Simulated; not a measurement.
An input:

```yaml
crystal:
  lattice:
    - [-2.867720231, 2.867720231, 2.867720231]
    - [2.867720231, -2.867720231, 2.867720231]
    - [2.867720231, 2.867720231, -2.867720231]
  atoms:
    - { symbol: Rb, position: [0.0, 0.0, 0.0] }
hamiltonian:
  xc: r2scan
  pseudopotentials:
    kind: paw
    paw:
      Rb: "pseudopotentials/Rb.paw"
basis:
  ecutwfc: 500
  fft_grid_basis: typed
kpoints:
  mp_grid: { grid: [8, 8, 8], shift: [0, 0, 0] }
magnetization:
  spin_polarized: false
scf:
  occupations: { method: cold, width: 0.01 }
  lower_state_search: "off"
output:
  stress: true
  write_density: true
  write_potential: true
  elf: true
  volumetric_format: npy
```

and its output:

```
Engine: dft, aarch64-unknown-linux-gnu
Pseudopotentials: kind: paw
Pseudopotential: Rb, paw, valence charge 9, recommended cutoff 500 eV (meta_gga) 
Functional definition: r2SCAN
  parameter k0 = 0.174
  parameter k1 = 0.065
  parameter a1 = 4.9479
  exchange = r2scan_x(k0 = k0, k1 = k1, a1 = a1)
  correlation = r2scan_c
Crystal: 1 atoms, lattice volume = 94.334 Å³
Basis set: ecut = 500 eV, 2347 PW (Γ), exchange–correlation on 160×160×160 points (64 copies of the dense FFT grid, shifted against one another)
Bands: 9, of which v1, the nominal top of the filled ones, is band 5 counted from 1 (4 counted from 0)
Symmetry: 48 space group operations
Space group: Im-3m (ITA 229), of the structure as read, at distance tolerance 4.6e-5 Å
k-points: 29 of 512
Non-local potential: Rb, projectors of the file, l = 0: 3, l = 1: 2, l = 2: 2
PAW form: soft (Blöchl's): semilocal exchange-correlation on the pseudo side does not see the compensation charge
PAW frozen core: Rb, regenerated for the run's functional (the file was generated under x = pbe(κ = 0.804, μ = 0.2195149727645171), c = pbe(β = 0.06672455060314922))
PAW one-centre angular grid: Rb, 302 points (default); XC on 160 Gauss nodes
Initial density: superposition of atomic densities (neutral atoms: chi_scale 0, normalization atom), corrected by the library's trained network
Initial wavefunctions: pseudopotential atomic-orbital guess
Functional: x = r2scan, c = r2scan; τ floored in thin density (d = 2e-4 eV/Å³)
SCF iter   1: F=—  HF=-3277.984618 eV  |F-HF|=—  |Δ(HF+E_count)|=         —  Δρ=2.28e-3  dr2=1.73e-3  dr2_τ=5.73e-4  ethr=1.77e-3  ⟨swp⟩=7.3  Hψ=2241  notcnv=0
SCF iter   2: F=—  HF=-3277.988356 eV  |F-HF|=—  |Δ(HF+E_count)|=   3.74e-3  S|Δr|=    0.00e0  Δρ=1.33e-3  dr2=5.14e-4  dr2_τ=7.71e-5  ethr=1.92e-5  ⟨swp⟩=3.0  Hψ=836  notcnv=0  defer=13
SCF iter   3: F=—  HF=-3277.989799 eV  |F-HF|=—  |Δ(HF+E_count)|=   1.44e-3  S|Δr|=    0.00e0  Δρ=8.32e-5  dr2=1.09e-5  dr2_τ=3.57e-6  ethr=5.71e-6  ⟨swp⟩=2.4  Hψ=479  notcnv=0  defer=13
SCF iter   4: F=—  HF=-3277.989786 eV  |F-HF|=—  |Δ(HF+E_count)|=   1.31e-5  S|Δr|=    0.00e0  Δρ=4.09e-5  dr2=8.30e-7  dr2_τ=1.47e-7  ethr=1.21e-7  ⟨swp⟩=2.0  Hψ=467  notcnv=0  defer=13
SCF iter   5: F=—  HF=-3277.989787 eV  |F-HF|=—  |Δ(HF+E_count)|=   2.43e-7  S|Δr|=    0.00e0  Δρ=3.90e-5  dr2=6.69e-7  dr2_τ=3.76e-7  ethr=1.11e-9  ⟨swp⟩=13.1  Hψ=2195  notcnv=0
SCF iter   6: F=—  HF=-3277.989787 eV  |F-HF|=—  |Δ(HF+E_count)|=   2.52e-8  S|Δr|=    0.00e0  Δρ=1.68e-5  dr2=1.27e-7  dr2_τ=6.64e-9  ethr=7.44e-9  ⟨swp⟩=2.0  Hψ=340  notcnv=0
SCF iter   7: F=-3277.989787 eV  HF=-3277.989787 eV  |F-HF|=1.42e-9  |Δ(HF+E_count)|=   1.90e-8  S|Δr|=    0.00e0  Δρ=3.52e-6  dr2=6.26e-9  dr2_τ=1.70e-10  ethr=1.11e-9  ⟨swp⟩=9.8  Hψ=1794  notcnv=0
SCF 1 converged in 7 iterations: F = -3277.989787 eV  dr2 = 6.26e-9
SCF converged after 7 iterations
Stability not checked: this state was not tested for a lower state beside it, because cold or Methfessel-Paxton smearing, or corrected tetrahedra, fill the levels in a way that the test cannot read (fill_not_monotonic; see scf.lower_state_search)
Free energy (F): -3277.989787 eV
Harris-Foulkes:  -3277.989787 eV  (|F-HF|=1.42e-9)
Internal energy: -3277.989533 eV  (E = F + TS)
E sigma→0 (E₀):  -3277.989702 eV
Entropy (-TS):   -0.000253 eV (-0.253 meV/atom)
Fermi energy:    1.948154 eV
--- Per-component energies (eV) ---
  E_band       = -126.200651
  E_kinetic    = 191.278973
  E_local      = -715.474913  (includes V_loc(G=0)·N_el)
  E_nonlocal   = 172.487624
  E_hartree    = 201.732821
  E_xc         = -123.008362
  E_vxc        = -148.730550  (∫ρ·V_xc dr)
  E_paw        = -2634.817649  (= ΣΔE_a)
  E_vpaw       = -37.516498  (= ΣTr[D̂ρ^β])
  E_aug_tail   = -0.000000  (compensation charges beyond the density's cutoff)
  E_vtau       = 8.289544  (kinetic-family band-sum trace: ∫τ·v_τ [+ j·A + Jᵃ·Aᵃ] dr)
  E_ewald      = -370.041100
  E_core_change = -0.146927  (= ΣΔE_core)
  E_smearing   = -0.000253  (= −TS)
  E_closure    = -0.000000  (closes the sum)
  Σ components = -3277.989787   (vs F -3277.989787, Δ=0.00e0)
--- Stress (GPa, compression-positive) ---
        0.022609       0.000000       0.000000
        0.000000       0.022609       0.000000
        0.000000       0.000000       0.022609
  P = ⅓ Tr σ = 0.0226 GPa (0.226 kbar)
--- Band table (eV; the first three rows and the last of 29) ---
  k-point 0: bands = ["-28.2774", "-11.7552", "-11.7552", "-11.7552", "-0.1962", "5.9286", "5.9286", "5.9286", "6.8847"]
  k-point 1: bands = ["-28.2769", "-11.7681", "-11.7593", "-11.7552", "-0.0074", "5.5402", "5.6545", "6.0984", "6.6046"]
  k-point 2: bands = ["-28.2755", "-11.7989", "-11.7693", "-11.7552", "0.5349", "4.5148", "5.1826", "6.5963", "6.7037"]
  k-point 28: bands = ["-28.2707", "-11.8161", "-11.8161", "-11.8161", "3.1942", "3.1942", "5.2730", "5.2730", "5.2730"]
```

Command:

```sh
dft run input.yaml --threads 2 --pin off --max-ram 5120MiB --backend cpu --events-out ev --progress --plain --runs-dir out
```

On 2 threads of Arm Neoverse V1 (shared host) this took about 3.3 s of wall time and 6.2 s of CPU time, with 0.58 GiB at the peak.
